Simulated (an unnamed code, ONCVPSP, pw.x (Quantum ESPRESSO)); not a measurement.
# From atom to crystal: ONCV potential for protactinium (Pa)

```
Element                 : Pa
Generator               : ONCVPSP 4.0.1.1 (patched build)
Type                    : optimised norm-conserving Vanderbilt (ONCV)
Functional              : PBE
Relativity              : scalar-relativistic
Frozen core             : [Xe] 4f14 5d10
Valence charge          : 13
Reference configuration : 5f2 6s2 6p6 6d1 7s2
Partial waves           : 6s+7s: rc 2.45 bohr, ncon 3, nbas 7, qcut 3.7 1/bohr, 2 projectors; 6p: rc 2.15 bohr, ncon 4, nbas 9, qcut 3.7 1/bohr, 2 projectors, debl 2.6 Ha; 6d: rc 3.05 bohr, ncon 4, nbas 9, qcut 2.7 1/bohr, 2 projectors, debl 0.7 Ha; 5f: rc 2.00 bohr, ncon 3, nbas 8, qcut 8.7 1/bohr, 2 projectors, debl 1.7 Ha
Local potential         : polynomial inside 2.00 bohr (lpopt 5, dvloc0 0 Ha)
Core correction         : polynomial model core, fcfact 0.58
```

Crystal test: fcc Pa in pw.x 7.5, no spin, 12³ k-points, Fermi–Dirac smearing 0.01 Ry, cutoffs 130/520 Ry. The reference is all-electron LAPW (unnamed code) with the same functional, mesh and smearing; V0 and B0 come from Birch–Murnaghan fits to the pressures at five volumes. Errors are pseudo minus all-electron; Δ is the rms difference of the E(V) curves that follow from these fits, minima aligned, over ±6 % about the mean V0. Mesh and smearing are coarse, so the numbers serve the comparison and aren't converged zero-temperature values; the lattice is a test structure that the element need not adopt.

```tsv
V (Å³/atom)	P all-electron (GPa)	P pseudo (GPa)
23.947	6.09	6.35
24.577	3.20	3.49
25.207	0.66	0.96
25.837	-1.58	-1.27
26.467	-3.55	-3.25
```

All-electron: a0 = 4.665 Å (V0 = 25.38 Å³/atom), B0 = 92.7 GPa.

Pseudopotential: mean pressure error (GPa): +0.29; a0 (Å): 4.670; a0 error (%): +0.11; B0 error (%): -1.6; Δ (meV/atom): 1.7. Atomic configuration tests: 2 of 4 tests not solved or not reliable.

Question: At the middle volume, how do free energy and pressure move when the wave cutoff is lowered (ecutrho kept at four times it)?

Answer:

| cutoff (Ry) | shift of F (meV/atom) | shift of P (GPa) |
| --- | --- | --- |
| 58 | +129.6 | -1.79 |
| 78 | +62.4 | -0.43 |
| 104 | +36.3 | -1.05 |

Input at the middle volume:

```
&control
  calculation='scf', prefix='x', pseudo_dir='./', outdir='./tmp', tstress=.true., disk_io='none'
/
&system
  ibrav=0, nat=1, ntyp=1, ecutwfc=130, ecutrho=520, nbnd=14,
  occupations='smearing', smearing='fd', degauss=0.01
/
&electrons
  conv_thr=1e-09, mixing_beta=0.4, electron_maxstep=70
/
ATOMIC_SPECIES
Pa 1.0 Pa.UPF
CELL_PARAMETERS angstrom
  0.00000000 2.32718221 2.32718221
  2.32718221 0.00000000 2.32718221
  2.32718221 2.32718221 0.00000000
ATOMIC_POSITIONS crystal
Pa 0.0000 0.0000 0.0000
K_POINTS automatic
12 12 12 0 0 0
```

```bash
pw.x < Pa.scf.in > Pa.scf.out
```

Lines of the output:

```
Message from routine setup:
     using ibrav=0 with symmetry is DISCOURAGED, use correct ibrav instead
     lattice parameter (alat)  =       6.2193  a.u.
     unit-cell volume          =     170.1053 (a.u.)^3
     number of electrons       =        13.00
     number of Kohn-Sham states=           14
     kinetic-energy cutoff     =     130.0000  Ry
     charge density cutoff     =     520.0000  Ry
     scf convergence threshold =      1.0E-09
     Exchange-correlation= PBE
     number of k points=    72  Fermi-Dirac smearing, width (Ry)=  0.0100
     iteration #  1     ecut=   130.00 Ry     beta= 0.40
     total energy              =    -118.33094911 Ry
     estimated scf accuracy    <       0.42378362 Ry
     iteration #  2     ecut=   130.00 Ry     beta= 0.40
     total energy              =    -118.40274125 Ry
     estimated scf accuracy    <       0.00241431 Ry
     iteration #  3     ecut=   130.00 Ry     beta= 0.40
     total energy              =    -118.40433928 Ry
     estimated scf accuracy    <       0.00099457 Ry
     iteration #  4     ecut=   130.00 Ry     beta= 0.40
     total energy              =    -118.40416497 Ry
     estimated scf accuracy    <       0.00211975 Ry
     iteration #  5     ecut=   130.00 Ry     beta= 0.40
     total energy              =    -118.40468227 Ry
     estimated scf accuracy    <       0.00008216 Ry
     iteration #  6     ecut=   130.00 Ry     beta= 0.40
     total energy              =    -118.40468538 Ry
     estimated scf accuracy    <       0.00020080 Ry
     iteration #  7     ecut=   130.00 Ry     beta= 0.40
     total energy              =    -118.40472603 Ry
     estimated scf accuracy    <       0.00000011 Ry
     iteration #  8     ecut=   130.00 Ry     beta= 0.40
     total energy              =    -118.40472625 Ry
     estimated scf accuracy    <       0.00000005 Ry
     iteration #  9     ecut=   130.00 Ry     beta= 0.40
     total energy              =    -118.40472621 Ry
     estimated scf accuracy    <       0.00000006 Ry
     iteration # 10     ecut=   130.00 Ry     beta= 0.40
     total energy              =    -118.40472623 Ry
     estimated scf accuracy    <          5.2E-09 Ry
     iteration # 11     ecut=   130.00 Ry     beta= 0.40
     total energy              =    -118.40472623 Ry
     estimated scf accuracy    <          3.4E-09 Ry
     iteration # 12     ecut=   130.00 Ry     beta= 0.40
     total energy              =    -118.40472623 Ry
     estimated scf accuracy    <          1.5E-09 Ry
     iteration # 13     ecut=   130.00 Ry     beta= 0.40
     the Fermi energy is    20.2019 ev
!    total energy              =    -118.40472623 Ry
     estimated scf accuracy    <          5.0E-10 Ry
     smearing contrib. (-TS)   =      -0.00823781 Ry
     The total energy is F=E-TS. E is the sum of the following terms:
     one-electron contribution =       7.91728374 Ry
     hartree contribution      =       6.84948454 Ry
     xc contribution           =     -45.06775586 Ry
     ewald contribution        =     -88.09550084 Ry
     convergence has been achieved in  13 iterations
          total   stress  (Ry/bohr**3)                   (kbar)     P=        9.63
     Message from routine punch:
     Nothing written, as per user request (disk_io='none')
```

The run at the middle volume (72 k-points, 13 iterations) took about 3.3 min on one core of a shared host (Neoverse-N1, 64 threads, 124 GiB, load 60).
